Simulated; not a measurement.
Method: DFT PBE, scalar-relativistic, plane waves, PAW. Cutoff 420 eV, Γ-centred meshes of about 0.25 Å⁻¹ or finer for metals and 0.3 Å⁻¹ for insulators (2π included), Gaussian smearing. Collinear spin where magnetic atoms keep a moment.

All energies are static (0 K, no zero-point motion).

Two relaxed structures of TiCl₂F:

1. (no moments)

```xyz
8
Lattice="6.4179 -3.1125 0.0000 6.4179 3.1125 0.0000 0.0000 0.0000 5.4788" Properties=species:S:1:pos:R:3 pbc="T T T"
Ti    0.0000    0.0000    0.0000
Ti    0.0000    0.0000    2.7394
Cl    4.7414   -2.0471    1.3697
Cl    8.0945    2.0471    4.1091
Cl    8.0945   -2.0471    1.3697
Cl    4.7414    2.0471    4.1091
F     6.4179    1.6728    1.3697
F     6.4179   -1.6728    4.1091
```

2. (ferromagnetic moments up to 0.7 μB)

```xyz
8
Lattice="2.9747 -4.8282 0.0000 2.9747 4.8282 0.0000 -1.8716 0.0000 6.8706" Properties=species:S:1:pos:R:3 pbc="T T T"
Ti    2.9747    3.2065    0.0000
Ti    2.9747   -3.2065    0.0000
Cl    4.0105    1.6804    1.4934
Cl    0.0673   -1.6804    5.3771
Cl    4.0105   -1.6804    1.4934
Cl    0.0673    1.6804    5.3771
F     3.3009    0.0000    5.9495
F     0.7769    0.0000    0.9211
```

Question: Which form is favoured at zero pressure, and by what margin per atom?

Answer: Cell 2 is lower, by 6 meV/atom. Cell 1 has space group Cmcm (No. 63), 27.4 Å³/atom and no gap on its mesh; cell 2 has space group C2/m (No. 12), 24.7 Å³/atom and a gap of 0.16 eV. Counting Cl or F atoms around Ti (for each partner element, those within 1.25 times its shortest distance or 1.15 times the sum of covalent radii, where it is the nearest in units of that sum or under 1.3), cell 1 and cell 2 both have Ti 6. Their magnetic states differ too, which can make part of the margin. Both come from trial cells of a structure search, whose lowest cell (P-1, 23.6 Å³/atom) lies 53 meV/atom below the lower of the two.

The k mesh leaves some 4 meV/atom of noise in the energy of each metallic cell. Weakly bound directions are ill-defined at this level, which has no dispersion term (Cmcm, C2/m), and this can change margins and order among such cells. Kohn–Sham gaps at this level usually fall short of measured ones. In such compounds of Ti a zero gap at this level may well be an artefact, since no Hubbard U is applied. The magnetic state reached may not be the lowest. Trial moments fell under 0.15 μB along the way in Cmcm; another start might hold them. Small gaps are read on the mesh alone, and bands can cross between its points. With atoms moved at random, cell 2 came back. Cell 1 had no clear such test and can be a saddle point. Some types were kept out of the candidates beforehand, so the set may lack a known form.

Time and hardware: 4 of the runs behind this (PBE cell relaxation; inputs of 8 atoms) took 39 s to 3.4 min of wall time each, on one thread of Intel Xeon 6975P-C (Granite Rapids). Launch command: `dft run input.yaml --threads 1 --pin off --max-ram 2560MiB --backend cpu --events-out ev --progress --plain --runs-dir out`. The hosts were shared, so the times are rough. The program was a development build.
